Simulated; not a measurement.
Two states of BeNiGeI3

```xyz
6
Lattice="5.6652 -0.0299 -0.0327 -0.0299 5.4915 0.0490 -0.0327 0.0490 5.8888" Properties=species:S:1:pos:R:3 pbc="T T T"
Ge    5.5436    0.0937    5.6001
Ni    2.7392    2.9401    3.0269
I     3.0060    5.3396    0.0826
I     5.6037    2.7294    0.1849
I     5.5209    0.1770    3.1100
Be    2.8945    0.1978    2.9014
```

Single point with PBE. Cutoff 420 eV, PAW datasets, 3×4×3 (shifted by 0.5, 0.5, 0 steps) k mesh, gaussian filling (width 0.0945 eV).

State A: Ni2 up (collinear spin). State B: no moments (no spin polarisation).

Problem. Compare the two self-consistent states.

Solution. State A is lower by 49.4 meV an atom at zero smearing; in free energy at this smearing B lies +47.6 meV an atom from A.

```tsv
state	free energy (meV/atom)	largest moment in a small sphere (μB)	net moment (μB/cell)	gap on mesh (eV)	pressure (GPa)	largest force (eV/Å)
A	0.0	1.18	1.37	metal	3.0	2.25
B	47.6	0.00	0.00	metal	2.5	2.25
```

Origin: a cell with a point defect, so it need not be a known compound. Caveats: the k mesh is coarse if the cell is a metal; atoms or cell far from equilibrium; odd electron count without spin polarisation, so a magnetic state may lie lower.

Of two timed runs behind this (inputs of 6 atoms), the shorter needed 83 s of wall time and the longer 4.5 min, on one thread of Arm Neoverse V1. Launch command: `dft run input.yaml --threads 1 --pin off --max-ram 2560MiB --backend cpu --events-out ev --progress --plain --runs-dir out`. The hosts were shared with other jobs. The program was a development build.
